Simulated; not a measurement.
The base level is DFT PBE, scalar-relativistic, plane waves, PAW. All cells share a 420 eV cutoff and Γ-centred k meshes spaced about 0.3 Å⁻¹ or finer (0.25 for metals, 2π included). No spin polarisation.

Structures of HfH3Cl, relaxed with PBE:

A.

```cif
data_structure
_symmetry_space_group_name_H-M 'P4mm'
_symmetry_Int_Tables_number 99
_cell_length_a 3.5031
_cell_length_b 3.5031
_cell_length_c 4.2243
_cell_angle_alpha 90.000
_cell_angle_beta 90.000
_cell_angle_gamma 90.000
_cell_volume 51.84
loop_
_atom_site_label
_atom_site_type_symbol
_atom_site_symmetry_multiplicity
_atom_site_Wyckoff_symbol
_atom_site_fract_x
_atom_site_fract_y
_atom_site_fract_z
_atom_site_occupancy
Hf1 Hf 1 b 0.50000 0.50000 0.65932 1
H1 H 2 c 0.00000 0.50000 0.45432 1
H2 H 1 b 0.50000 0.50000 0.17943 1
Cl1 Cl 1 a 0.00000 0.00000 0.94281 1
```

B.

```cif
data_structure
_symmetry_space_group_name_H-M 'P-3m1'
_symmetry_Int_Tables_number 164
_cell_length_a 3.4389
_cell_length_b 3.4389
_cell_length_c 11.9879
_cell_angle_alpha 90.000
_cell_angle_beta 90.000
_cell_angle_gamma 120.000
_cell_volume 122.77
loop_
_atom_site_label
_atom_site_type_symbol
_atom_site_symmetry_multiplicity
_atom_site_Wyckoff_symbol
_atom_site_fract_x
_atom_site_fract_y
_atom_site_fract_z
_atom_site_occupancy
Hf1 Hf 2 d 0.33333 0.66667 0.13993 1
H1 H 2 d 0.33333 0.66667 0.95992 1
H2 H 2 d 0.33333 0.66667 0.80481 1
H3 H 2 c 0.00000 0.00000 0.86970 1
Cl1 Cl 2 d 0.33333 0.66667 0.33542 1
```

With PBE the energies per atom relative to A are: B −57 meV.

Question: Does r2SCAN, as single points on these cells at 500 eV, keep the order?

Answer: The order stays B < A.

| cell | group | coarse PBE screen (meV/atom, to 10) | PBE, fine mesh (meV/atom) | r2SCAN at the PBE cell (meV/atom) | r2SCAN pressure (GPa) | gap PBE (eV) | gap r2SCAN (eV) |
| --- | --- | --- | --- | --- | --- | --- | --- |
| A | P4mm | 0 | 0 | 0 | -1.7 | 1.18 | 1.56 |
| B | P-3m1 | -40 | -57 | -30 | -1.5 | 0.00 | 0.00 |

Energies count from A, gaps are read on the mesh, and pressure is positive in compression.

Weakly bound directions are ill-defined at this level, which has no dispersion term (P-3m1), and this can change margins and order among such cells. These runs have no spin–orbit coupling, which can matter for Hf. Kohn–Sham gaps at this level usually fall short of measured ones. The zero gap of P-3m1 may come from the functional, which often closes small gaps, or the cell may be a true semimetal. With hydrogen, zero-point motion can shift such differences by 10 meV/atom or more. With atoms moved at random, A (by 15 meV/atom) and B (by 21 meV/atom) fell into a lower structure.

Wall time of the runs, where recorded: r2SCAN single point (2 runs, 5 to 10 atoms), 8.6 to 26 s each on one thread; PBE cell relaxation (2 runs, 5 to 10 atoms), 23 to 26 s each on one thread; PBE phonon run, 19 min on 3 threads. They ran on Intel Xeon 6975P-C (Granite Rapids). Launch command of the longest: `dft run input.yaml --threads 3 --pin off --max-ram 7680MiB --backend cpu --events-out ev --progress --plain --runs-dir out`. Each time covers all that its run computed. The hosts were shared with other jobs. The program was a development build.
